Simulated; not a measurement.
# Kick test of a cell of Fe2Co

The cell was found from a structure generator's guess, not taken from experiment.

Method: DFT PBE, scalar-relativistic, plane waves, PAW. Plane waves to 420 eV, a k mesh through Γ of 20×20×20 on the computed 3-atom cell and Gaussian smearing (0.10 eV); collinear spin from starting moments 2.8 2.8 2.1 μB.

The cell below (3 atoms, space group Fmmm (No. 69)) is relaxed within its symmetry.

```
Fe Co
1.0
     0.00000    2.01998    6.03104
     1.41925    0.00000    6.03104
     1.41925    2.01998    0.00000
Fe Co
2 1
Cartesian
  1.4192 2.0200 8.0308
  1.4192 2.0200 4.0313
  0.0000 0.0000 0.0000
```

For the test a repeat of it with 6 atoms (edges 2.47, 4.71, 6.20 Å) was strained at random (σ = 1.5 % a component), the atoms were moved at random (σ = 0.15 Å), and all was relaxed again on a coarse 8×6×4 mesh (in the run’s order of axes) with 0.20 eV smearing, with no symmetry imposed.

The magnetic state reached may not be the lowest.

Question: Is the structure stable against such a distortion?

Answer: It returns, within 1 meV/atom of the unmoved cell on that mesh and with the same symmetry when read at 0.1 Å. So it is stable against the distortions that fit this cell and that this random move excites. Modes that don't fit the cell aren't tested.

Wall time of the runs, where recorded: PBE single point (6 atoms), 64 s; PBE cell relaxation (2 runs, 3 to 6 atoms), 7 to 8.2 min each. They ran on 4 threads of Intel Xeon at 2.5 GHz (Skylake/Cascade Lake). The times give a sense of scale, and aren't a controlled comparison. The hosts were shared, so the times are rough. The program was a development build.
